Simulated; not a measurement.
**SnS at a changed volume — 33S NMR of the central transition**

Cell: a COD entry, relaxed with PBE at fixed cell and then changed (volume scaled by 1.06, ions relaxed).

Space group Pnma (No. 62); a = 11.5420, b = 4.1294, c = 4.3252 Å.

| site | Wyckoff | site symmetry | x | y | z |
| --- | --- | --- | --- | --- | --- |
| Sn | 4c | .m. | 0.1239 | 0.2500 | 0.1157 |
| S | 4c | .m. | 0.8496 | 0.2500 | 0.4808 |

One atom of each set is listed.

Level of theory: DFT, PBE, plane waves and PAW, scalar-relativistic, 420 eV cutoff, Γ-centred 4×11×10 k-points, Fermi–Dirac smearing 0.02 eV.

33S has I = 3/2 and Q = -69.40 mb (Pyykkö 2018); at 35.2 T its Larmor frequency is ν₀ = 115.2 MHz. Only the quadrupole interaction is simulated: positions count from each site's isotropic chemical shift, and J coupling is left out, as are shift anisotropy and dipolar coupling, which fast spinning averages.

Simulated pattern of one S site (fast magic-angle spinning, Gaussian broadening 0.8 kHz):

```csv
offset (kHz),height
-18.81,0
-18.35,1
-17.90,4
-17.44,6
-16.98,6
-16.53,6
-16.07,7
-15.62,7
-15.16,7
-14.71,7
-14.25,7
-13.79,7
-13.34,8
-12.88,8
-12.43,10
-11.97,22
-11.51,52
-11.06,79
-10.60,83
-10.15,67
-9.69,57
-9.23,52
-8.78,49
-8.32,47
-7.87,46
-7.41,46
-6.95,46
-6.50,47
-6.04,48
-5.59,50
-5.13,53
-4.68,58
-4.22,65
-3.76,80
-3.31,100
-2.85,98
-2.40,69
-1.94,28
-1.48,4
-1.03,0
```

Q: Which |C_Q| and η does the pattern imply?

A: The pattern spans 15.9 kHz before broadening and its centre of gravity is at -7.21 kHz, which fixes P_Q; the places of the horns and steps fix η. That gives P_Q = 5.76 MHz, |C_Q| = 5.75 MHz and η = 0.10. The sign of C_Q can't be read from the pattern.

At S V_zz stands upright on the plane through its three neighbours (within 9°).

Without spin–orbit coupling (the program notes it for Sn) the gradients can shift by some per cent, and by up to a factor of two, as the program warns.

The run behind this (8 atoms in its input) took 4.2 min (wall time) on one thread of Intel Xeon Platinum 8488C (Sapphire Rapids), with a peak memory of 1.1 GiB. The command was `dft run input.yaml --threads 1 --pin off --max-ram 3072MiB --backend cpu --events-out ev --progress --plain --runs-dir out`. The host was shared, and the program was a development build.
